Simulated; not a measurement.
**Band table of BAs**

```yaml
crystal:
  lattice:
    - [0.00000, 1.83033, 1.83033]
    - [1.83033, 0.00000, 1.83033]
    - [1.83033, 1.83033, 0.00000]
  atoms:
    - { symbol: B, position: [0.00000, 0.00000, 0.00000] }
    - { symbol: As, position: [0.25000, 0.25000, 0.25000] }
```

The base volume is that of a database entry, with shape and atoms relaxed on PAW files at held volume, so it needn't be at zero pressure; the structure needn't be the stable phase, at rest or compressed.

All numbers are r²SCAN results (scalar-relativistic) from the program, with a Γ-centred 13×13×13 k mesh, Fermi–Dirac smearing of 0.05 eV, no spin polarisation. Methods: LAPW: all electrons, basis error target 1 meV/atom.

This run: volume at 0.45 of the series' base cell.

Path points, in fractions of the reciprocal vectors: Γ (0.000, 0.000, 0.000), X (-0.500, -0.500, 0.000), U (-0.375, -0.375, 0.250), K (-0.375, 0.000, 0.375), L (0.000, 0.000, 0.500), W (-0.500, -0.250, 0.250). The distance column jumps between branches of the path. Levels in eV from the valence-band top; bands 11 to 16, counted from the lowest band of the run. The gap is 0.42 eV, the pressure 529.0 GPa.

```
# k(1/Å) point b11 b12 b13 b14 b15 b16
0.000 Γ -26.41 0.00 0.00 0.00 5.75 5.75
0.286 - -26.12 -1.42 -1.42 -0.48 5.04 7.47
0.572 - -25.23 -3.76 -3.76 -1.99 3.53 7.94
0.858 - -23.75 -5.85 -5.85 -4.71 2.08 4.66
1.144 - -21.69 -8.34 -7.45 -7.45 1.10 2.70
1.430 - -19.08 -12.15 -8.44 -8.44 0.58 1.66
1.716 X -16.56 -15.11 -8.78 -8.78 0.42 1.33
1.818 - -16.53 -15.08 -9.04 -8.74 0.55 1.56
1.919 - -16.45 -14.98 -9.75 -8.62 0.76 2.33
2.020 - -16.32 -14.80 -10.72 -8.44 0.94 3.56
2.121 - -16.17 -14.56 -11.77 -8.17 1.14 5.08
2.222 - -16.05 -14.26 -12.79 -7.84 1.38 6.75
2.323 U -16.10 -13.89 -13.56 -7.44 1.67 8.51
3.374 K -16.10 -13.89 -13.56 -7.44 1.67 8.51
3.678 - -18.35 -13.18 -12.38 -5.88 2.86 12.38
3.981 - -21.14 -11.10 -10.33 -3.94 4.56 9.86
4.285 - -23.43 -8.31 -7.78 -2.02 6.71 8.09
4.588 - -25.09 -5.09 -4.81 -0.67 6.87 8.09
4.891 - -26.08 -1.89 -1.70 -0.11 6.04 6.69
5.195 Γ -26.41 0.00 0.00 0.00 5.75 5.75
5.443 - -26.19 -1.75 -0.45 -0.45 6.34 6.34
5.690 - -25.53 -5.12 -1.35 -1.35 7.38 7.38
5.938 - -24.42 -8.74 -2.23 -2.23 7.54 7.54
6.186 - -22.88 -12.23 -2.90 -2.90 6.86 6.86
6.434 - -20.94 -15.38 -3.31 -3.31 6.21 6.21
6.681 L -19.21 -17.52 -3.45 -3.45 5.97 5.97
6.884 - -19.07 -17.37 -4.22 -3.86 5.22 6.55
7.086 - -18.67 -16.94 -5.98 -5.05 4.45 7.62
7.288 - -18.01 -16.21 -8.05 -6.78 4.36 8.54
7.490 - -17.11 -15.21 -10.08 -8.71 4.79 9.34
7.693 - -16.06 -13.96 -11.85 -10.59 5.42 9.90
7.895 W -15.39 -12.95 -12.57 -12.03 5.76 9.98
8.038 - -15.51 -13.47 -11.96 -11.80 5.23 8.51
8.181 - -15.79 -14.04 -11.21 -11.14 4.06 6.41
8.324 - -16.09 -14.50 -10.44 -10.31 2.74 4.47
8.467 - -16.34 -14.84 -9.65 -9.55 1.56 2.85
8.610 - -16.50 -15.04 -9.02 -8.99 0.73 1.74
8.753 X -16.56 -15.11 -8.78 -8.78 0.42 1.33
```

Cost: the run behind this (2 atoms in its input) took 21 s (wall time) on one thread of AMD EPYC 7R13 (Zen 3), with a peak memory of 0.45 GiB. Command: `dft run input.yaml --threads 1 --pin off --max-ram 2048MiB --backend cpu --events-out ev --progress --plain --runs-dir out`. The host was shared, so the time is rough. The program was a development build.
